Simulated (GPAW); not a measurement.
Input of a GPAW 26.7.0 run:

Contents of run.py:

```python
from ase.dft.bandgap import bandgap
from ase.io import read, write
from ase.units import Bohr, GPa
from gpaw import GPAW, PW
from gpaw.elf import elf_from_dft_calculation

atoms = read('RuN.xyz')
atoms.set_initial_magnetic_moments([1.0, 0.0])

calc = GPAW(mode=PW(800),
            xc='LDA',
            kpts={'size': (7, 7, 7), 'gamma': True},
            occupations={'name': 'methfessel-paxton', 'order': 0, 'width': 0.05},
            setups={'Ru': ':d,3.0'},
            nbands=21,
            convergence={'density': 1e-05, 'energy': 1e-05},
            maxiter=150,
            txt='gpaw.txt')
atoms.calc = calc
energy = atoms.get_potential_energy()
forces = atoms.get_forces()
stress = atoms.get_stress()
calc.write('gs.gpw')
write('result.traj', atoms)
print(f'Energy: {energy:.6f} eV')
print('Forces (eV/A):')
print(forces.round(4))
print('Stress (GPa):', (stress / GPa).round(3))
print('Moments:', calc.get_magnetic_moments().round(3))
print('Fermi level:', round(calc.get_fermi_level(), 4), 'eV')
print(f'Gap: {bandgap(calc)[0]:.4f} eV, direct: {bandgap(calc, direct=True)[0]:.4f} eV')

# fields on the real-space grid
write('density.cube', atoms, data=calc.get_pseudo_density() * Bohr**3)
write('potential.cube', atoms, data=calc.get_electrostatic_potential())
write('spin.cube', atoms, data=(calc.get_pseudo_density(spin=0) - calc.get_pseudo_density(spin=1)) * Bohr**3)
write('elf.cube', atoms, data=elf_from_dft_calculation(calc).data)
```

Contents of RuN.xyz:

```xyz
2
Lattice="0.0000000000 2.2548348700 2.2548348700 2.2548348700 0.0000000000 2.2548348700 2.2548348700 2.2548348700 0.0000000000" Properties=species:S:1:pos:R:3 pbc="T T T"
Ru     2.2548348700      2.2548348700      2.2548348700
N      0.0000000000      0.0000000000      0.0000000000
```

Potentials or basis: the program's PAW data sets (release 1.2.1) made for this functional, pw.

Launch:

```console
$ OMP_NUM_THREADS=1 python run.py
```

Problem. Estimate the net moment.

Solution. 1.12 μB per cell.

Problem. Predict the pressure.

Solution. -44.2 GPa.

Problem. What does it give for the site moments?

Solution. Ru +0.96; N +0.07 μB.

Problem. Estimate the band gap on the k mesh.

Solution. None (metal or under the smearing width).

Caveat: the pressure on the cell as given is tens of GPa. The state reached can hang on the start; a lower one may exist.

Timing: the LDA+U single point behind this (2 atoms in its input) needed 65 s (wall time) on one thread of Intel Xeon Platinum 8259CL (Skylake/Cascade Lake). The host was shared, so the time is rough.
